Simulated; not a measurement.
# AlP: how the settings move a single-point run

Aim: see which settings change the result for AlP, by how much, and at what cost. The cell is built on a prototype (NiAs type) and needn't be the phase found in nature.

Method: reference: DFT, HSE06, plane waves, PAW.

2 further runs of the same task are left out: 1 for a known fault of the program, 1 that didn't finish.

**1. The structure to begin with**

It takes space group P6_3/mmc (No. 194, hexagonal). The conventional cell has a = 3.599 Å, b = 3.599 Å, c = 5.701 Å, α = 90.00°, β = 90.00°, γ = 120.00°. Around Al (site symmetry -3m) lie 6 P at 2.52 Å and 2 Al at 2.85 Å. P (site symmetry -6m2) is surrounded by 6 Al at 2.52 Å.

Coordinates:

```xyz
4
Lattice="3.5986 0.0000 0.0000 -1.7993 3.1165 0.0000 0.0000 0.0000 5.7012" Properties=species:S:1:pos:R:3 pbc="T T T"
Al    0.0000    0.0000    0.0000
Al    0.0000    0.0000    2.8506
P     0.0000    2.0776    1.4253
P     1.7993    1.0388    4.2759
```

**2. Reference**

Input file input.yaml:

```yaml
crystal:
  lattice:
    - [3.5985835822, 0.0, 0.0]
    - [-1.7992917911, 3.1164647999, 0.0]
    - [0.0, 0.0, 5.7012315952]
  atoms:
    - { symbol: Al, position: [0.0, 0.0, 0.0] }
    - { symbol: Al, position: [0.0, 0.0, 0.5] }
    - { symbol: P, position: [0.3333333333, 0.6666666667, 0.25] }
    - { symbol: P, position: [0.6666666667, 0.3333333333, 0.75] }
kpoints:
  mp_grid: { grid: [6, 6, 2] }
hamiltonian:
  xc: hse06
scf:
  occupations: { method: fermi_dirac, width: 0.02 }
  n_extra_bands: 5
output:
  forces: true
  stress: true
  eigenvalues: true
```

The run is started by

```
$ dft run input.yaml --threads 4 --pin off --max-ram 3686MiB --backend cpu --events-out ev --progress --plain --runs-dir out
```

**3. Variant: exchange pbe, correlation pbe, coeff 0.05**

input.yaml: that of step 2 with these lines changed.

```diff
@@ -13,3 +13,3 @@
 hamiltonian:
-  xc: hse06
+  xc: { exchange: pbe, correlation: pbe, exx: { coeff: 0.05 } }
 scf:
```

What does the calculation give? Wanted: for each run, ending; energy change; pressure; gap; force.

**Answer**, as computed:

| run | ending | energy change | pressure (GPa) | gap (eV) | force (eV/Å) | cycles | time |
| --- | --- | --- | --- | --- | --- | --- | --- |
| reference | converged | - | -0.5 | 0.00 | 0.00 | 14 | 13 s |
| 1: exchange pbe, correlation pbe, coeff 0.05 | converged | not comparable | 1.3 | 0.00 | 0.00 | 23 | 14 s |

Residual by cycle in the longest SCF loop of each run; runs are numbered as in the table. The quantity is the density residual dr2, in eV.

| cycle | reference | run 1 |
| --- | --- | --- |
| 1 | 0.00917 | 0.00227 |
| 2 | 0.00112 | 4.2e-4 |
| 3 | 1.2e-4 | 4.2e-4 |
| 4 | 4.6e-6 | 0.00111 |
| 5 | 2.5e-7 | 3.2e-4 |
| 6 | 5.2e-9 | 8.8e-4 |
| 8 | - | 5.6e-4 |
| 9 | - | 1.8e-4 |
| 10 | - | 2.4e-4 |
| 11 | - | 3.3e-5 |
| 12 | - | 3.4e-5 |
| 13 | - | 7.7e-8 |

**Reading.** Total energies don't compare across a change of functional; the pressure goes from -0.5 to 1.3 GPa. At this fixed cell a higher pressure means that this functional prefers a larger volume than the reference.
